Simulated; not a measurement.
# GaIN, relaxation

The command:

```bash
dft run input.yaml --threads 2 --pin off --max-ram 2560MiB --backend cpu --events-out ev --progress --plain --runs-dir out
```

Input:

```yaml
crystal:
  lattice:
    - [8.107754, 0.0, 0.0]
    - [0.0, 3.842446, 0.0]
    - [-0.60516, 0.0, 8.945873]
  atoms:
    - { symbol: "N", position: [0.097, 0.0389, 0.1814] }
    - { symbol: "N", position: [0.403, 0.5389, 0.3186] }
    - { symbol: "N", position: [0.903, 0.9611, 0.8186] }
    - { symbol: "N", position: [0.597, 0.4611, 0.6814] }
    - { symbol: I, position: [0.2758, 0.4894, 0.9181] }
    - { symbol: I, position: [0.2242, 0.9894, 0.5819] }
    - { symbol: I, position: [0.7242, 0.5106, 0.0819] }
    - { symbol: I, position: [0.7758, 0.0106, 0.4181] }
    - { symbol: Ga, position: [0.3579, 0.1378, 0.1392] }
    - { symbol: Ga, position: [0.1421, 0.6378, 0.3608] }
    - { symbol: Ga, position: [0.6421, 0.8622, 0.8608] }
    - { symbol: Ga, position: [0.8579, 0.3622, 0.6392] }
  symmetry: { tolerance: 0.0003 }
kpoints:
  mp_grid: { grid: [3, 5, 3], shift: [0, 0, 0] }
magnetization:
  spin_polarized: false
scf:
  occupations: { method: fermi_dirac, width: 0.025 }
  lower_state_search: "off"
hamiltonian:
  pseudopotentials: { kind: paw }
  xc: pbe
basis:
  ecutwfc: 420
  fft_grid_basis: typed
relax:
  max_steps: 80
  cell: { p_target: 0.0 }
  f_tol: 0.03
output:
  forces: true
  stress: true
  eigenvalues: true
  bader: true
  populations: true
  elf: true
  write_potential: true
  volumetric_format: npy
  dos:
    e_range: [-12, 8]
    de: 0.05
    projected: { site_lists: { Ga: [Ga], I: [I], "N": ["N"] } }
  write_density: true
checkpoint:
  read: saved_state
```

Origin of the cell: a known structure type with other elements, at an estimated volume, so it need not be a known compound.

The saved state is a converged single point of the same cell.

Steps («new basis» is an SCF on plane waves selected anew at the same cell):

| step | ΔF (meV/atom) | max force component (eV/Å) | P (GPa) | volume (Å³) | SCF iterations | step was |
| --- | --- | --- | --- | --- | --- | --- |
| 1 | 0.0 | 3.456 | -3.11 | 278.70 | 8 | accepted |
| 2 | -309.6 | 1.712 | -3.39 | 275.45 | 10 | accepted |
| 3 | -489.8 | 1.455 | 1.82 | 266.98 | 9 | accepted |
| 4 | -652.9 | 1.259 | 3.07 | 264.67 | 9 | accepted |
| 5 | -643.5 | 3.838 | 6.83 | 269.21 | 9 | rejected |
| 6 | -704.2 | 1.088 | 2.66 | 269.66 | 12 | accepted |
| 7 | -749.9 | 0.588 | 1.72 | 273.82 | 7 | accepted |
| 8 | -794.6 | 0.407 | 1.67 | 278.91 | 7 | accepted |
| 9 | -845.8 | 0.350 | 1.39 | 286.31 | 8 | accepted |
| 10 | -877.7 | 0.247 | 0.28 | 292.54 | 8 | accepted |
| 11 | -897.7 | 0.090 | -0.08 | 294.87 | 8 | accepted |
| 12 | -903.4 | 0.129 | -0.12 | 291.93 | 10 | accepted |
| 13 | -904.2 | 0.079 | 0.15 | 290.06 | 8 | accepted |
| 14 | -904.5 | 0.015 | 0.07 | 289.08 | 8 | accepted |
| 15 | -904.4 | 0.004 | -0.03 | 290.16 | 8 | accepted |
| 16 | -904.5 | 0.004 | 0.01 | 289.89 | 8 | accepted |
| 17 | -923.9 | 0.013 | 0.94 | 289.89 | 11 | new basis |
| 18 | -931.0 | 0.056 | 0.50 | 298.94 | 10 | accepted |
| 19 | -932.1 | 0.042 | 0.08 | 304.26 | 9 | accepted |
| 20 | -932.5 | 0.027 | 0.14 | 306.44 | 9 | accepted |
| 21 | -932.7 | 0.013 | 0.22 | 313.21 | 10 | accepted |
| 22 | -931.9 | 0.042 | 0.18 | 321.26 | 9 | accepted |
| 23 | -931.8 | 0.015 | 0.00 | 322.92 | 8 | accepted |
| 24 | -931.8 | 0.009 | -0.03 | 323.36 | 12 | accepted |
| 25 | -931.8 | 0.004 | -0.01 | 323.06 | 11 | accepted |
| 26 | -936.9 | 0.007 | 0.03 | 323.06 | 10 | new basis |
| 27 | -937.1 | 0.012 | 0.03 | 324.89 | 10 | accepted |
| 28 | -935.9 | 0.186 | 0.21 | 328.71 | 11 | rejected |
| 29 | -937.0 | 0.004 | 0.02 | 326.85 | 12 | accepted |
| 30 | -936.8 | 0.005 | 0.01 | 329.43 | 9 | accepted |
| 31 | -937.5 | 0.005 | 0.01 | 329.43 | 9 | new basis |
| 32 | -937.3 | 0.008 | 0.00 | 331.87 | 11 | accepted |
| 33 | -937.3 | 0.004 | -0.01 | 331.99 | 11 | accepted |
| 34 | -937.5 | 0.004 | -0.01 | 331.99 | 9 | new basis |

Step 1, with forces in eV/Å:

```xyz
12
Lattice="8.108 0.000 0.000 0.000 3.842 0.000 -0.605 0.000 8.946" Properties=species:S:1:pos:R:3:forces:R:3 pbc="T T T" step=1
N     0.677    0.149    1.623    1.564   -0.558    1.791
N     3.075    2.071    2.850   -1.564   -0.558   -1.791
N     6.826    3.693    7.323   -1.564    0.558   -1.791
N     4.428    1.772    6.096    1.564    0.558    1.791
I     1.681    1.880    8.213   -0.369    0.877   -1.181
I     1.466    3.802    5.206    0.369    0.877    1.181
I     5.822    1.962    0.733    0.369   -0.877    1.181
I     6.037    0.041    3.740   -0.369   -0.877   -1.181
Ga    2.818    0.529    1.245   -1.455   -0.174    3.456
Ga    0.934    2.451    3.228    1.455   -0.174   -3.456
Ga    4.685    3.313    7.701    1.455    0.174   -3.456
Ga    6.569    1.392    5.718   -1.455    0.174    3.456
```

Step 3, with forces in eV/Å:

```xyz
12
Lattice="8.067 0.000 -0.072 0.000 3.640 0.000 -0.681 0.000 9.098" Properties=species:S:1:pos:R:3:forces:R:3 pbc="T T T" step=3
N     0.773    0.204    1.962   -0.684    1.455    0.681
N     2.920    2.024    2.552    0.684    1.455   -0.681
N     6.613    3.436    7.065    0.684   -1.455   -0.681
N     4.466    1.616    6.475   -0.684   -1.455    0.681
I     1.570    1.813    8.331   -0.194   -0.027   -0.266
I     1.442    3.633    5.281    0.194   -0.027    0.266
I     5.816    1.827    0.696    0.194    0.027    0.266
I     5.944    0.007    3.746   -0.194    0.027   -0.266
Ga    2.627    0.454    1.559    0.644   -1.313    0.164
Ga    1.066    2.274    2.954   -0.644   -1.313   -0.164
Ga    4.759    3.186    7.468   -0.644    1.313   -0.164
Ga    6.320    1.366    6.073    0.644    1.313    0.164
```

Step 6, with forces in eV/Å:

```xyz
12
Lattice="8.335 0.000 -0.192 0.000 3.432 0.000 -0.834 0.000 9.447" Properties=species:S:1:pos:R:3:forces:R:3 pbc="T T T" step=6
N     0.772    0.352    2.224   -0.584    1.088    0.096
N     2.978    2.068    2.404    0.584    1.088   -0.096
N     6.729    3.080    7.031    0.584   -1.088   -0.096
N     4.522    1.364    6.851   -0.584   -1.088    0.096
I     1.423    1.629    8.599   -0.166   -0.286    0.014
I     1.493    3.344    5.475    0.166   -0.286   -0.014
I     6.078    1.803    0.655    0.166    0.286   -0.014
I     6.007    0.087    3.780   -0.166    0.286    0.014
Ga    2.649    0.403    1.617    0.605   -0.776   -0.290
Ga    1.101    2.119    3.010   -0.605   -0.776    0.290
Ga    4.852    3.029    7.637   -0.605    0.776    0.290
Ga    6.400    1.313    6.245    0.605    0.776   -0.290
```

Step 8, with forces in eV/Å:

```xyz
12
Lattice="8.469 0.000 -0.260 0.000 3.309 0.000 -0.919 0.000 9.981" Properties=species:S:1:pos:R:3:forces:R:3 pbc="T T T" step=8
N     0.747    0.429    2.382   -0.096    0.132   -0.108
N     3.028    2.084    2.479    0.096    0.132    0.108
N     6.803    2.879    7.339    0.096   -0.132    0.108
N     4.522    1.225    7.242   -0.096   -0.132   -0.108
I     1.324    1.450    9.102   -0.062   -0.407    0.049
I     1.532    3.104    5.740    0.062   -0.407   -0.049
I     6.226    1.859    0.620    0.062    0.407   -0.049
I     6.018    0.205    3.981   -0.062    0.407    0.049
Ga    2.674    0.425    1.647   -0.034    0.281   -0.276
Ga    1.101    2.079    3.214    0.034    0.281    0.276
Ga    4.876    2.884    8.074    0.034   -0.281    0.276
Ga    6.450    1.230    6.508   -0.034   -0.281   -0.276
```

Step 10, with forces in eV/Å:

```xyz
12
Lattice="8.540 0.000 -0.380 0.000 3.297 0.000 -1.056 0.000 10.437" Properties=species:S:1:pos:R:3:forces:R:3 pbc="T T T" step=10
N     0.737    0.648    2.591    0.038    0.092   -0.065
N     3.005    2.297    2.438   -0.038    0.092    0.065
N     6.747    2.648    7.467   -0.038   -0.092    0.065
N     4.479    1.000    7.620    0.038   -0.092   -0.065
I     1.155    1.113    9.467   -0.009   -0.247    0.025
I     1.531    2.761    6.000    0.009   -0.247   -0.025
I     6.329    2.184    0.591    0.009    0.247   -0.025
I     5.953    0.536    4.058   -0.009    0.247    0.025
Ga    2.579    0.645    1.616   -0.159    0.150   -0.030
Ga    1.162    2.293    3.413    0.159    0.150    0.030
Ga    4.904    2.652    8.442    0.159   -0.150    0.030
Ga    6.321    1.004    6.645   -0.159   -0.150   -0.030
```

Step 13, with forces in eV/Å:

```xyz
12
Lattice="8.206 0.000 -0.057 0.000 3.320 0.000 -0.676 0.000 10.651" Properties=species:S:1:pos:R:3:forces:R:3 pbc="T T T" step=13
N     0.793    0.860    2.912   -0.021    0.001   -0.079
N     2.973    2.520    2.384    0.021    0.001    0.079
N     6.738    2.461    7.681    0.021   -0.001    0.079
N     4.558    0.800    8.209   -0.021   -0.001   -0.079
I     1.225    0.856    9.731   -0.006    0.002   -0.042
I     1.864    2.516    6.216    0.006    0.002    0.042
I     6.305    2.464    0.862    0.006   -0.002    0.042
I     5.666    0.804    4.377   -0.006   -0.002   -0.042
Ga    2.426    0.860    1.654   -0.027   -0.003   -0.060
Ga    1.339    2.520    3.643    0.027   -0.003    0.060
Ga    5.104    2.460    8.939    0.027    0.003    0.060
Ga    6.191    0.800    6.950   -0.027    0.003   -0.060
```

Step 17, with forces in eV/Å:

```xyz
12
Lattice="8.213 0.000 -0.068 0.000 3.316 0.000 -0.688 0.000 10.649" Properties=species:S:1:pos:R:3:forces:R:3 pbc="T T T" step=17
N     0.789    0.863    2.899    0.000   -0.003    0.011
N     2.973    2.521    2.392    0.000   -0.003   -0.011
N     6.735    2.453    7.682    0.000    0.003   -0.011
N     4.551    0.795    8.189    0.000    0.003    0.011
I     1.216    0.863    9.718    0.003    0.000    0.013
I     1.857    2.521    6.221   -0.003    0.000   -0.013
I     6.308    2.453    0.862   -0.003    0.000   -0.013
I     5.667    0.795    4.360    0.003    0.000    0.013
Ga    2.424    0.863    1.646    0.006    0.004    0.002
Ga    1.338    2.521    3.644   -0.006    0.004   -0.002
Ga    5.100    2.454    8.934   -0.006   -0.004   -0.002
Ga    6.187    0.795    6.937    0.006   -0.004    0.002
```

Step 19, with forces in eV/Å:

```xyz
12
Lattice="8.094 0.000 -0.262 0.000 3.317 0.000 -0.894 0.000 11.360" Properties=species:S:1:pos:R:3:forces:R:3 pbc="T T T" step=19
N     0.714    0.853    3.029    0.042    0.000   -0.011
N     2.886    2.511    2.520   -0.042    0.000    0.011
N     6.486    2.465    8.069   -0.042    0.000    0.011
N     4.314    0.806    8.578    0.042    0.000   -0.011
I     1.045    0.852   10.507    0.015    0.000   -0.020
I     1.661    2.511    6.402   -0.015    0.000    0.020
I     6.155    2.466    0.591   -0.015    0.000    0.020
I     5.539    0.807    4.696    0.015    0.000   -0.020
Ga    2.347    0.853    1.764   -0.003    0.000    0.004
Ga    1.253    2.511    3.785    0.003    0.000   -0.004
Ga    4.853    2.465    9.334    0.003    0.000   -0.004
Ga    5.947    0.806    7.313   -0.003    0.000    0.004
```

Step 21, with forces in eV/Å:

```xyz
12
Lattice="8.342 0.000 -0.103 0.000 3.315 0.000 -0.736 0.000 11.334" Properties=species:S:1:pos:R:3:forces:R:3 pbc="T T T" step=21
N     0.830    0.828    3.063   -0.006    0.010   -0.013
N     2.973    2.485    2.553    0.006    0.010    0.013
N     6.776    2.487    8.168    0.006   -0.010    0.013
N     4.633    0.830    8.678   -0.006   -0.010   -0.013
I     1.340    0.827   10.505   -0.009    0.001    0.001
I     1.726    2.484    6.445    0.009    0.001   -0.001
I     6.266    2.488    0.726    0.009   -0.001   -0.001
I     5.880    0.831    4.786   -0.009   -0.001    0.001
Ga    2.452    0.828    1.794   -0.013   -0.011   -0.008
Ga    1.351    2.486    3.822    0.013   -0.011    0.008
Ga    5.154    2.487    9.437    0.013    0.011    0.008
Ga    6.255    0.829    7.409   -0.013    0.011   -0.008
```

Step 34, with forces in eV/Å:

```xyz
12
Lattice="8.487 0.000 0.243 0.000 3.324 0.000 -0.365 0.000 11.757" Properties=species:S:1:pos:R:3:forces:R:3 pbc="T T T" step=34
N     0.977    0.824    3.293   -0.004    0.000    0.001
N     3.084    2.486    2.708    0.004    0.000   -0.001
N     7.144    2.500    8.708    0.004    0.000   -0.001
N     5.038    0.838    9.293   -0.004    0.000    0.001
I     1.753    0.824   11.104    0.000    0.000    0.001
I     1.943    2.487    6.654    0.000    0.000   -0.001
I     6.369    2.500    0.897    0.000    0.000   -0.001
I     6.178    0.838    5.347    0.000    0.000    0.001
Ga    2.548    0.824    1.967   -0.003    0.000    0.004
Ga    1.513    2.486    4.033    0.003    0.000   -0.004
Ga    5.574    2.500   10.034    0.003    0.000   -0.004
Ga    6.609    0.838    7.967   -0.003    0.000    0.004
```

```
Free energy lowered by  : 937.5 meV/atom
Volume change           : 19.12 %
Final pressure          : -0.01 GPa
Relaxation steps listed : 34
```

Caveats: no dispersion correction, so spacings can come out too large where layers or molecules are weakly bound; no spin, though holes on the anions or broken bonds may carry moments; no spin-orbit coupling, though heavy elements are present; the k mesh is coarse if the cell is a metal; the relaxation held the start's symmetry, so the end may be a saddle point.

It ran for 5.7 min on 2 threads of Intel(R) Xeon(R) 6975P-C (Granite Rapids) (shared host), peak memory 0.98 GiB, from a saved density.
